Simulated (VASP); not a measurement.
Runs of VASP 6.6.1 on RuRh (an interface model). The cell holds a interface, 8 atoms: a = 2.719 Å, b = 2.719 Å, c = 27.826 Å, α = 90.00°, β = 90.00°, γ = 120.00°. The cell was built by a generator and needn't be a form met in nature.

| task | cell | k mesh | dipole correction | atoms held fixed (from 0) | mesh quality | gap on the mesh (eV) | largest force (eV/Å) | work function (eV) |
| --- | --- | --- | --- | --- | --- | --- | --- | --- |
| work function | as given | 21 × 21 × 1 | yes | - | not flagged | none | 0.07 | 5.14 |
| work function | as given | 4 × 4 × 1 | yes | - | coarse | none | (a) | (b) |
| work function | as given | 14 × 14 × 1 | yes | - | not flagged | none | 0.05 | 5.17 |
| work function | as given | 14 × 14 × 1 | no | - | not flagged | none | 0.05 | - |
| relaxation of the atoms | atoms relaxed | 14 × 14 × 1 | yes | [0] | not flagged | none | - | - |

Alike in all rows: level PBE; potentials or basis VASP PAW PBE potentials, release 64 (Ru_pv, Rh_pv); no spin polarisation; cutoff (eV) 520; smearing methfessel-paxton 0.1 eV.

Problem. Estimate the missing entries.

Solution. (a) 0.37; (b) 5.01.

Caveats: some runs use coarse meshes.

A k mesh can miss the band edges, and the runs leave out spin-orbit coupling on Rh, Ru.

A gap of «none» marks a metal or a gap under the smearing width.

Cost: 5 timed runs behind this took 86 s to 89 min of wall time each (median 7.8 min), on one MPI rank of Intel Xeon 6975P-C (Granite Rapids). Of these: PBE relaxation, 89 min. Launch command: `mpirun -np 1 vasp_std > vasp.out`. The hosts were shared with other jobs.
